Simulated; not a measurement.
# RaS (rocksalt): response to moved atoms and strain

Aim: move atoms of RaS (rocksalt) or strain its cell, and read the forces, the stress and the rise in energy. This structure was made by substitution into a known type, so it needn't be the compound's stable form.

Computed with an electronic-structure code (DFT PBE, scalar-relativistic, plane waves, PAW, unless a step's input says otherwise).

## Step 1: The structure to begin with

It takes space group Fm-3m (No. 225, cubic). Conventional cell: a = 6.625 Å, b = 6.625 Å, c = 6.625 Å, α = 90.00°, β = 90.00°, γ = 90.00°. Ra (site symmetry m-3m) is surrounded by 6 S at 3.31 Å. S (site symmetry m-3m) has 6 Ra at 3.31 Å as nearest neighbours.

Structure file:

```
Ra S
1.0
     0.00000    3.31270    3.31270
     3.31270    0.00000    3.31270
     3.31270    3.31270    0.00000
Ra S
1 1
Direct
  0.50000 0.50000 0.50000
  0.00000 0.00000 0.00000
```

An earlier run at PBE left this cell at 36.353 Å³/atom and 0.01 GPa (6×6×6 mesh).

The changes: atom 2 (S) moved 0.2 Å along y; atom 1 (Ra) moved 0.2 Å along y; strain e2 = +0.02, atoms carried along; strain e1 = -0.01, atoms carried along; all atoms moved at random (σ = 0.15 Å), cell strained at random (1 %); all atoms moved at random (σ = 0.03 Å), cell strained at random (1 %).

## Step 2: Atom 2 (S) moved 0.2 Å along y

input.yaml

```yaml
crystal:
  lattice:
    - [0.0, 3.3126955136, 3.3126955136]
    - [3.3126955136, 0.0, 3.3126955136]
    - [3.3126955136, 3.3126955136, 0.0]
  atoms:
    - { symbol: Ra, position: [0.5, 0.5, 0.5] }
    - { symbol: S, position: [0.0301868975, -0.0301868975, 0.0301868975] }
basis:
  ecutwfc: 600
  ecutrho_ratio: 5
kpoints:
  mp_grid: { grid: [6, 6, 6] }
hamiltonian:
  xc: pbe
scf:
  occupations: { method: gaussian, width: 0.05 }
output:
  forces: true
  stress: true
  eigenvalues: true
  write_density: true
  write_potential: true
  elf: true
  volumetric_format: npy
```

Launch:

```console
dft run input.yaml --threads 2 --pin off --max-ram 3072MiB --backend cpu --events-out ev --progress --plain --runs-dir out
```

The program printed, shortened:

```text
Warning: RAYON_NUM_THREADS=2 ignored (pool sized by the plan → 2); use --threads N
[...]
Pseudopotentials: kind: paw
Pseudopotential: Ra, paw, valence charge 20, recommended cutoff 540 eV (normal), Ra.paw
Pseudopotential: S, paw, valence charge 6, recommended cutoff 420 eV (normal), S.paw
Functional definition: PBE
[...]
Crystal: 2 atoms, lattice volume = 72.707 Å³
Basis set: ecut = 600 eV, 2421 PW (Γ), exchange–correlation on 90×90×90 points (8 copies of the dense FFT grid, shifted against one another)
Bands: 17, of which v1, the nominal top of the filled ones, is band 13 counted from 1 (12 counted from 0)
Symmetry: 8 space group operations
Space group: I4mm (ITA 107), of the structure as read, at distance tolerance 4.2e-5 Å
k-points: 30 of 216 (time reversal used)
[...]
SCF iter   1: F=—  HF=-16264.337492 eV  |F-HF|=—  |Δ(HF+E_count)|=         —  Δρ=2.37e-2  dr2=7.01e-1  ethr=3.10e-3  ⟨swp⟩=7.9  Hψ=3332  notcnv=0
[...]
SCF iter   8: F=-16264.144533 eV  HF=-16264.144533 eV  |F-HF|=5.43e-9  |Δ(HF+E_count)|=   1.31e-7  Δρ=4.80e-6  dr2=2.28e-8  ethr=3.85e-10  ⟨swp⟩=12.1  Hψ=4280  notcnv=0
[...]
SCF converged after 8 iterations
Free energy (F): -16264.144533 eV
[...]
E sigma→0 (E₀):  -16264.144533 eV
Fermi energy:    8.079544 eV
[...]
--- Forces (eV/Å), atoms counted from 1 ---
  atom   1  Ra     0.00000000     0.36840903     0.00000000
  atom   2  S      0.00000000    -0.36853531     0.00000000
[...]
--- Stress (GPa, compression-positive) ---
       -0.127574      -0.000000       0.000000
       -0.000000       1.275352       0.000000
        0.000000      -0.000000      -0.127574
  P = ⅓ Tr σ = 0.3401 GPa (3.401 kbar)
--- Band table (eV; the first three rows and the last of 30) ---
  k-point 0: bands = ["-55.0571", "-55.0549", "-55.0549", "-55.0498", "-55.0469", "-21.0805", "-3.3976", "-2.6915", "-2.6915", "-2.6374", "6.7960", "6.7960", "6.8168", "9.7135", "11.1276", "11.1796", "11.1796"]
[...]
```

It took 3.9 s on 2 threads of Arm Neoverse V2, shared host; peak memory 0.46 GiB.

This gives: volume 36.353 Å³/atom, pressure 0.34 GPa, gap on the mesh 2.44 eV.

Forces on the atoms, as numbers:

| atom | x (eV/Å) | y (eV/Å) | z (eV/Å) |
| --- | --- | --- | --- |
| Ra1 | 0.000 | 0.368 | 0.000 |
| S2 | 0.000 | -0.369 | 0.000 |

The maps below are laid out on the conventional cell.

Density in the ac plane at y = 0.000 (fractional), which holds Ra and S.

Values in e/Å³, 12 rows by 8 columns:
```
 0.92  0.60  0.17  0.04  0.02  0.04  0.16  0.59
 0.23  0.16  0.06  0.02  0.01  0.02  0.06  0.16
 0.12  0.08  0.03  0.02  0.01  0.02  0.03  0.08
 0.68  0.37  0.08  0.02  0.02  0.02  0.09  0.41
 6.03  1.89  0.29  0.05  0.02  0.04  0.32  2.01
41.62  6.15  0.25  0.17 -0.06  0.17  0.25  6.14
 6.02  2.01  0.32  0.04  0.02  0.04  0.29  1.90
 0.67  0.41  0.10  0.02  0.01  0.02  0.09  0.37
 0.22  0.15  0.06  0.02  0.01  0.02  0.06  0.15
 0.70  0.44  0.13  0.03  0.02  0.04  0.14  0.45
 0.82  1.03  0.27  0.06  0.02  0.06  0.28  1.01
 0.32  1.11  0.30  0.06  0.04  0.06  0.30  1.11
```
Columns run along a and rows up along c, over one cell in 8 and 12 even steps from the bottom left corner. Atoms in the plane (fractional): Ra at (0.00, 0.50), S at (0.00, 0.03).

ELF in the same plane.

Values, 12 rows by 8 columns:
```
0.84 0.85 0.71 0.19 0.02 0.19 0.72 0.86
0.65 0.59 0.38 0.08 0.01 0.07 0.37 0.59
0.15 0.10 0.05 0.02 0.02 0.02 0.05 0.11
0.68 0.63 0.20 0.02 0.02 0.02 0.22 0.61
0.34 0.67 0.60 0.04 0.03 0.05 0.59 0.65
0.00 0.39 0.71 0.06 0.03 0.06 0.71 0.39
0.34 0.66 0.62 0.05 0.02 0.04 0.63 0.67
0.58 0.50 0.19 0.02 0.01 0.02 0.17 0.51
0.28 0.24 0.14 0.04 0.02 0.05 0.15 0.24
0.84 0.81 0.65 0.19 0.03 0.20 0.65 0.81
0.34 0.83 0.79 0.29 0.03 0.29 0.79 0.81
0.03 0.79 0.80 0.28 0.03 0.28 0.80 0.79
```
Columns run along a and rows up along c, over one cell in 8 and 12 even steps from the bottom left corner. Atoms in the plane (fractional): Ra at (0.00, 0.50), S at (0.00, 0.03).

Both are smooth PAW fields of the valence electrons: close to the nuclei they are not physical.

Outside the cores ELF peaks at 0.87 in the shell around S, 0.9 Å from S.

## Step 3: Atom 1 (Ra) moved 0.2 Å along y

input.yaml

```yaml
crystal:
  lattice:
    - [0.0, 3.3126955136, 3.3126955136]
    - [3.3126955136, 0.0, 3.3126955136]
    - [3.3126955136, 3.3126955136, 0.0]
  atoms:
    - { symbol: Ra, position: [0.5301868975, 0.4698131025, 0.5301868975] }
    - { symbol: S, position: [0.0, 0.0, 0.0] }
basis:
  ecutwfc: 600
  ecutrho_ratio: 5
kpoints:
  mp_grid: { grid: [6, 6, 6] }
hamiltonian:
  xc: pbe
scf:
  occupations: { method: gaussian, width: 0.05 }
output:
  forces: true
  stress: true
  eigenvalues: true
```

Launch:

```console
dft run input.yaml --threads 2 --pin off --max-ram 3072MiB --backend cpu --events-out ev --progress --plain --runs-dir out
```

The program printed, shortened:

```text
Warning: RAYON_NUM_THREADS=2 ignored (pool sized by the plan → 2); use --threads N
[...]
[... 4 set-up lines as earlier in the session ...]
[...]
Crystal: 2 atoms, lattice volume = 72.707 Å³
Basis set: ecut = 600 eV, 2421 PW (Γ), exchange–correlation on 90×90×90 points (8 copies of the dense FFT grid, shifted against one another)
Bands: 17, of which v1, the nominal top of the filled ones, is band 13 counted from 1 (12 counted from 0)
[... 2 set-up lines as earlier in the session ...]
k-points: 30 of 216 (time reversal used)
[...]
SCF iter   1: F=—  HF=-16264.337490 eV  |F-HF|=—  |Δ(HF+E_count)|=         —  Δρ=2.37e-2  dr2=7.01e-1  ethr=3.10e-3  ⟨swp⟩=7.9  Hψ=3333  notcnv=0
[...]
SCF iter   8: F=-16264.144533 eV  HF=-16264.144533 eV  |F-HF|=5.36e-9  |Δ(HF+E_count)|=   1.33e-7  Δρ=4.79e-6  dr2=2.26e-8  ethr=3.85e-10  ⟨swp⟩=7.3  Hψ=2982  notcnv=0
[...]
SCF converged after 8 iterations
Free energy (F): -16264.144533 eV
[...]
E sigma→0 (E₀):  -16264.144533 eV
Fermi energy:    8.079544 eV
[...]
--- Forces (eV/Å), atoms counted from 1 ---
  atom   1  Ra     0.00000000    -0.36840839     0.00000000
  atom   2  S     -0.00000000     0.36853520     0.00000000
[...]
--- Stress (GPa, compression-positive) ---
       -0.127572      -0.000000       0.000000
       -0.000000       1.275353       0.000000
        0.000000       0.000000      -0.127572
  P = ⅓ Tr σ = 0.3401 GPa (3.401 kbar)
--- Band table (eV; the first three rows and the last of 30) ---
  k-point 0: bands = ["-55.0571", "-55.0549", "-55.0549", "-55.0498", "-55.0470", "-21.0805", "-3.3976", "-2.6915", "-2.6915", "-2.6374", "6.7960", "6.7960", "6.8168", "9.7135", "11.1276", "11.1796", "11.1796"]
[...]
```

Run time: 3 s. Hardware: 2 threads of Arm Neoverse V2, shared host; peak memory 0.45 GiB.

This gives: volume 36.353 Å³/atom, pressure 0.34 GPa, mesh gap 2.44 eV.

Forces on the atoms, as numbers:

| atom | x (eV/Å) | y (eV/Å) | z (eV/Å) |
| --- | --- | --- | --- |
| Ra1 | 0.000 | -0.368 | 0.000 |
| S2 | 0.000 | 0.369 | 0.000 |

## Step 4: Strain e2 = +0.02, atoms carried along

input.yaml

```yaml
crystal:
  lattice:
    - [0.0, 3.3789494239, 3.3126955136]
    - [3.3126955136, 0.0, 3.3126955136]
    - [3.3126955136, 3.3789494239, 0.0]
  atoms:
    - { symbol: Ra, position: [0.5, 0.5, 0.5] }
    - { symbol: S, position: [0.0, 0.0, 0.0] }
basis:
  ecutwfc: 600
  ecutrho_ratio: 5
kpoints:
  mp_grid: { grid: [6, 6, 6] }
hamiltonian:
  xc: pbe
scf:
  occupations: { method: gaussian, width: 0.05 }
output:
  forces: true
  stress: true
  eigenvalues: true
```

Launch:

```console
dft run input.yaml --threads 2 --pin off --max-ram 3072MiB --backend cpu --events-out ev --progress --plain --runs-dir out
```

The program printed, shortened:

```text
Warning: RAYON_NUM_THREADS=2 ignored (pool sized by the plan → 2); use --threads N
[...]
[... 4 set-up lines as earlier in the session ...]
[...]
Crystal: 2 atoms, lattice volume = 74.161 Å³
Basis set: ecut = 600 eV, 2469 PW (Γ), exchange–correlation on 90×90×90 points (8 copies of the dense FFT grid, shifted against one another)
Bands: 17, of which v1, the nominal top of the filled ones, is band 13 counted from 1 (12 counted from 0)
Symmetry: 16 space group operations
Space group: I4/mmm (ITA 139), of the structure as read, at distance tolerance 4.2e-5 Å
k-points: 30 of 216
[...]
SCF iter   1: F=—  HF=-16264.356293 eV  |F-HF|=—  |Δ(HF+E_count)|=         —  Δρ=2.33e-2  dr2=6.85e-1  ethr=3.10e-3  ⟨swp⟩=7.7  Hψ=3300  notcnv=0
[...]
SCF iter   7: F=-16264.171768 eV  HF=-16264.171768 eV  |F-HF|=2.25e-8  |Δ(HF+E_count)|=   1.76e-7  Δρ=6.39e-6  dr2=5.13e-8  ethr=3.85e-10  ⟨swp⟩=8.8  Hψ=3198  notcnv=0
[...]
SCF converged after 7 iterations
Free energy (F): -16264.171768 eV
[...]
E sigma→0 (E₀):  -16264.171768 eV
Fermi energy:    7.891401 eV
[...]
--- Forces (eV/Å), atoms counted from 1 ---
  atom   1  Ra     0.00000000    -0.00000000     0.00000000
  atom   2  S     -0.00000000     0.00000000    -0.00000000
[...]
--- Stress (GPa, compression-positive) ---
       -0.300777      -0.000000      -0.000000
       -0.000000      -1.439740      -0.000000
       -0.000000      -0.000000      -0.300777
  P = ⅓ Tr σ = -0.6804 GPa (-6.804 kbar)
--- Band table (eV; the first three rows and the last of 30) ---
  k-point 0: bands = ["-55.3569", "-55.3569", "-55.3523", "-55.3513", "-55.3448", "-21.3644", "-3.4923", "-2.9730", "-2.9726", "-2.9726", "6.6148", "6.6699", "6.6699", "9.4313", "10.8104", "10.9423", "10.9423"]
[...]
```

Run time: 1.9 s. Hardware: 2 threads of Arm Neoverse V2, shared host; peak memory 0.5 GiB.

Result: volume 37.080 Å³/atom, pressure -0.68 GPa, gap on the mesh 2.44 eV.

## Step 5: Strain e1 = -0.01, atoms carried along

input.yaml, as its differences from that of step 4:

```diff
@@ -2,5 +2,5 @@
   lattice:
-    - [0.0, 3.3789494239, 3.3126955136]
-    - [3.3126955136, 0.0, 3.3126955136]
-    - [3.3126955136, 3.3789494239, 0.0]
+    - [0.0, 3.3126955136, 3.3126955136]
+    - [3.2795685585, 0.0, 3.3126955136]
+    - [3.2795685585, 3.3126955136, 0.0]
   atoms:
```

Launch:

```console
dft run input.yaml --threads 2 --pin off --max-ram 3072MiB --backend cpu --events-out ev --progress --plain --runs-dir out
```

The program printed, shortened:

```text
Warning: RAYON_NUM_THREADS=2 ignored (pool sized by the plan → 2); use --threads N
[...]
[... 4 set-up lines as earlier in the session ...]
[...]
Crystal: 2 atoms, lattice volume = 71.980 Å³
Basis set: ecut = 600 eV, 2421 PW (Γ), exchange–correlation on 90×90×90 points (8 copies of the dense FFT grid, shifted against one another)
Bands: 17, of which v1, the nominal top of the filled ones, is band 13 counted from 1 (12 counted from 0)
[... 2 set-up lines as earlier in the session ...]
k-points: 30 of 216
[...]
SCF iter   1: F=—  HF=-16264.362458 eV  |F-HF|=—  |Δ(HF+E_count)|=         —  Δρ=2.36e-2  dr2=6.81e-1  ethr=3.10e-3  ⟨swp⟩=8.0  Hψ=3342  notcnv=0
[...]
SCF iter   7: F=-16264.176550 eV  HF=-16264.176550 eV  |F-HF|=2.20e-8  |Δ(HF+E_count)|=  8.06e-10  Δρ=5.86e-6  dr2=4.29e-8  ethr=3.85e-10  ⟨swp⟩=8.7  Hψ=3158  notcnv=0
[...]
SCF converged after 7 iterations
Free energy (F): -16264.176550 eV
[...]
E sigma→0 (E₀):  -16264.176550 eV
Fermi energy:    8.190843 eV
[...]
--- Forces (eV/Å), atoms counted from 1 ---
  atom   1  Ra     0.00000000     0.00000000     0.00000000
  atom   2  S      0.00000000     0.00000000     0.00000000
[...]
--- Stress (GPa, compression-positive) ---
        0.896990       0.000000       0.000000
        0.000000       0.174283       0.000000
        0.000000      -0.000000       0.174283
  P = ⅓ Tr σ = 0.4152 GPa (4.152 kbar)
--- Band table (eV; the first three rows and the last of 30) ---
  k-point 0: bands = ["-54.9272", "-54.9248", "-54.9248", "-54.9199", "-54.9165", "-20.9525", "-3.2241", "-2.5645", "-2.5619", "-2.5619", "6.9464", "6.9464", "6.9802", "9.8717", "11.1975", "11.1975", "11.2663"]
[...]
```

It took 1.9 s on 2 threads of Arm Neoverse V2, shared host; peak memory 0.5 GiB.

Result: volume 35.990 Å³/atom, pressure 0.42 GPa, gap on the mesh 2.38 eV.

## Step 6: All atoms moved at random (σ = 0.15 Å), cell strained at random (1 %)

input.yaml

```yaml
crystal:
  lattice:
    - [0.0001119709, 3.2244161596, 3.2564728407]
    - [3.3264041256, -0.0578837092, 3.3144685209]
    - [3.3082429635, 3.2642506776, -0.0397225471]
  atoms:
    - { symbol: Ra, position: [0.4873929138, 0.4677378575, 0.5089709513] }
    - { symbol: S, position: [0.0126070862, 0.0322621425, -0.0089709513] }
basis:
  ecutwfc: 600
  ecutrho_ratio: 5
kpoints:
  mp_grid: { grid: [6, 6, 6] }
hamiltonian:
  xc: pbe
scf:
  occupations: { method: gaussian, width: 0.05 }
output:
  forces: true
  stress: true
  eigenvalues: true
```

Launch:

```console
dft run input.yaml --threads 2 --pin off --max-ram 3072MiB --backend cpu --events-out ev --progress --plain --runs-dir out
```

The program printed, shortened:

```text
Warning: RAYON_NUM_THREADS=2 ignored (pool sized by the plan → 2); use --threads N
[...]
[... 4 set-up lines as earlier in the session ...]
[...]
Crystal: 2 atoms, lattice volume = 71.764 Å³
Basis set: ecut = 600 eV, 2389 PW (Γ), exchange–correlation on 90×90×90 points (8 copies of the dense FFT grid, shifted against one another)
Bands: 17, of which v1, the nominal top of the filled ones, is band 13 counted from 1 (12 counted from 0)
Symmetry: 1 space group operations
Space group: P1 (ITA 1), of the structure as read, at distance tolerance 4.2e-5 Å
k-points: 112 of 216 (time reversal used)
[...]
SCF iter   1: F=—  HF=-16264.278454 eV  |F-HF|=—  |Δ(HF+E_count)|=         —  Δρ=2.42e-2  dr2=7.34e-1  ethr=3.10e-3  ⟨swp⟩=7.8  Hψ=12450  notcnv=0
[...]
SCF iter   8: F=-16264.071587 eV  HF=-16264.071587 eV  |F-HF|=1.14e-8  |Δ(HF+E_count)|=   1.47e-7  Δρ=4.59e-6  dr2=1.22e-8  ethr=3.85e-10  ⟨swp⟩=7.3  Hψ=11340  notcnv=0
[...]
SCF converged after 8 iterations
Free energy (F): -16264.071587 eV
[...]
E sigma→0 (E₀):  -16264.071587 eV
Fermi energy:    8.256241 eV
[...]
--- Forces (eV/Å), atoms counted from 1 ---
  atom   1  Ra     0.22481413     0.02110195     0.64203585
  atom   2  S     -0.22483614    -0.02106460    -0.64213442
[...]
--- Stress (GPa, compression-positive) ---
        0.560646       0.061880      -0.375471
        0.061880       0.632208       0.370166
       -0.375471       0.370166       3.197646
  P = ⅓ Tr σ = 1.4635 GPa (14.635 kbar)
--- Band table (eV; the first three rows and the last of 112) ---
  k-point 0: bands = ["-54.8439", "-54.8403", "-54.8380", "-54.8331", "-54.8301", "-20.8815", "-3.3852", "-2.5143", "-2.4964", "-2.3674", "6.8168", "6.8527", "6.8978", "9.8755", "11.2132", "11.3875", "11.5943"]
[...]
```

It took 10 s on 2 threads of Arm Neoverse V2, shared host; peak memory 0.57 GiB.

Read off: volume 35.882 Å³/atom, pressure 1.46 GPa, mesh gap 2.52 eV.

Forces on the atoms, as numbers:

| atom | x (eV/Å) | y (eV/Å) | z (eV/Å) |
| --- | --- | --- | --- |
| Ra1 | 0.225 | 0.021 | 0.642 |
| S2 | -0.225 | -0.021 | -0.642 |

## Step 7: All atoms moved at random (σ = 0.03 Å), cell strained at random (1 %)

input.yaml

```yaml
crystal:
  lattice:
    - [0.0086836456, 3.2911402407, 3.3176057694]
    - [3.3656037091, -0.0483217421, 3.3746111571]
    - [3.3384443991, 3.3209863185, -0.0211624322]
  atoms:
    - { symbol: Ra, position: [0.5038497761, 0.4968510816, 0.4908914056] }
    - { symbol: S, position: [-0.0038497761, 0.0031489184, 0.0091085944] }
basis:
  ecutwfc: 600
  ecutrho_ratio: 5
kpoints:
  mp_grid: { grid: [6, 6, 6] }
hamiltonian:
  xc: pbe
scf:
  occupations: { method: gaussian, width: 0.05 }
output:
  forces: true
  stress: true
  eigenvalues: true
```

Launch:

```console
dft run input.yaml --threads 2 --pin off --max-ram 3072MiB --backend cpu --events-out ev --progress --plain --runs-dir out
```

The program printed, shortened:

```text
Warning: RAYON_NUM_THREADS=2 ignored (pool sized by the plan → 2); use --threads N
[...]
[... 4 set-up lines as earlier in the session ...]
[...]
Crystal: 2 atoms, lattice volume = 74.831 Å³
Basis set: ecut = 600 eV, 2513 PW (Γ), exchange–correlation on 90×90×90 points (8 copies of the dense FFT grid, shifted against one another)
Bands: 17, of which v1, the nominal top of the filled ones, is band 13 counted from 1 (12 counted from 0)
[... 2 set-up lines as earlier in the session ...]
k-points: 112 of 216 (time reversal used)
[...]
SCF iter   1: F=—  HF=-16264.347496 eV  |F-HF|=—  |Δ(HF+E_count)|=         —  Δρ=2.33e-2  dr2=6.87e-1  ethr=3.10e-3  ⟨swp⟩=7.6  Hψ=12190  notcnv=0
[...]
SCF iter   8: F=-16264.163157 eV  HF=-16264.163157 eV  |F-HF|=4.38e-8  |Δ(HF+E_count)|=   9.83e-8  Δρ=6.28e-6  dr2=6.31e-8  ethr=3.85e-10  ⟨swp⟩=7.2  Hψ=11142  notcnv=0
[...]
SCF converged after 8 iterations
Free energy (F): -16264.163157 eV
[...]
E sigma→0 (E₀):  -16264.163157 eV
Fermi energy:    7.809369 eV
[...]
--- Forces (eV/Å), atoms counted from 1 ---
  atom   1  Ra     0.10986888     0.05082141    -0.00569883
  atom   2  S     -0.10996256    -0.05086075     0.00570319
[...]
--- Stress (GPa, compression-positive) ---
       -0.909933       0.091548      -0.180322
        0.091548      -0.765513       0.392472
       -0.180322       0.392472      -1.247288
  P = ⅓ Tr σ = -0.9742 GPa (-9.742 kbar)
--- Band table (eV; the first three rows and the last of 112) ---
  k-point 0: bands = ["-55.4861", "-55.4851", "-55.4822", "-55.4779", "-55.4756", "-21.4883", "-3.5878", "-3.0996", "-3.0919", "-3.0799", "6.5245", "6.5556", "6.5796", "9.2999", "10.6965", "10.8237", "10.9170"]
[...]
```

Run time: 8.6 s. Hardware: 2 threads of Arm Neoverse V2, shared host; peak memory 0.59 GiB.

Result: volume 37.416 Å³/atom, pressure -0.97 GPa, gap on the mesh 2.46 eV.

Forces on the atoms, as numbers:

| atom | x (eV/Å) | y (eV/Å) | z (eV/Å) |
| --- | --- | --- | --- |
| Ra1 | 0.110 | 0.051 | -0.006 |
| S2 | -0.110 | -0.051 | 0.006 |

## Step 8: The distortions side by side

| change | change of free energy (meV/atom) | largest force (eV/Å) | largest change of stress (GPa) |
| --- | --- | --- | --- |
| atom 2 (S) moved 0.2 Å along y | 17.01 | 0.369 | 1.27 |
| atom 1 (Ra) moved 0.2 Å along y | 17.01 | 0.369 | 1.27 |
| strain e2 = +0.02, atoms carried along | 3.40 | 0.000 | 1.45 |
| strain e1 = -0.01, atoms carried along | 1.01 | 0.000 | 0.89 |
| all atoms moved at random (σ = 0.15 Å), cell strained at random (1 %) | 53.49 | 0.681 | 3.19 |
| all atoms moved at random (σ = 0.03 Å), cell strained at random (1 %) | 7.70 | 0.121 | 1.26 |

Moving atom 2 by 0.20 Å meets a restoring force of 0.369 eV/Å along the move, a force constant of about 1.8 eV/Å². Moving atom 1 by 0.20 Å meets a restoring force of 0.368 eV/Å along the move, a force constant of about 1.8 eV/Å². The strain e2 = +0.02 changes that stress component by -1.45 GPa (compression positive), a ratio of 72 GPa; that is a secant over a finite strain with the atoms carried along, not the elastic constant. The strain e1 = -0.01 changes that stress component by +0.89 GPa (compression positive), a ratio of 89 GPa; that is a secant over a finite strain with the atoms carried along, not the elastic constant. Not one of these changes lowers the energy. Spin–orbit coupling, which matters for such heavy elements, is left out.
